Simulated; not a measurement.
**SnS2: ³³S nuclear quadrupole resonance**

Cell: a COD entry, ions relaxed with PBE at fixed cell.

```xyz
3
Lattice="3.6050 0.0000 0.0000 -1.8025 3.1220 0.0000 0.0000 0.0000 5.4600" Properties=species:S:1:pos:R:3 pbc="T T T"
Sn    0.0000    0.0000    0.0000
S     1.8025    1.0407    3.9787
S     0.0000    2.0813    1.4813
```

Atom numbers follow the list; atoms alike are taken as one site, whose name carries the number of the first.

Computed with an electronic-structure code: DFT, r2SCAN, plane waves and PAW, scalar-relativistic, 500 eV cutoff, Γ-centred 14×14×8 k-points, Fermi–Dirac smearing 0.02 eV.

³³S: I = 3/2, Q = -69.40 mb (year-2017 value). Static lattice, zero field.

(1) Predict the zero-field ³³S lines of each site.

Answers

(1) For I = 3/2 there is one line, ν = (|C_Q|/2)(1 + η²/3)^½.

```
site  atoms  V_zz (10²¹ V/m²)  C_Q (MHz)     η  line frequencies (MHz)
   S   2, 3             -3.58       6.01  0.00                    3.01
```

An axis of threefold or higher order runs through S, so V_zz lies along it and η is zero.

At this cell the r2SCAN pressure is 5 GPa, so with r2SCAN the cell would grow if it were relaxed. The largest force is 0.3 eV/Å, so the atoms aren't at the calculated equilibrium and relaxing them would move these values. Without spin–orbit coupling (the program notes it for Sn) the gradients can shift by some per cent, and by up to a factor of two, as the program warns.

Timing: the run behind this (3 atoms in its input) took 13 s of wall time on one thread of Intel Xeon 6975P-C (Granite Rapids), with a peak memory of 0.65 GiB. Command: `dft run input.yaml --threads 1 --pin off --max-ram 3072MiB --backend cpu --events-out ev --progress --plain --runs-dir out`. The host was shared, so the time is rough. The program was a development build.
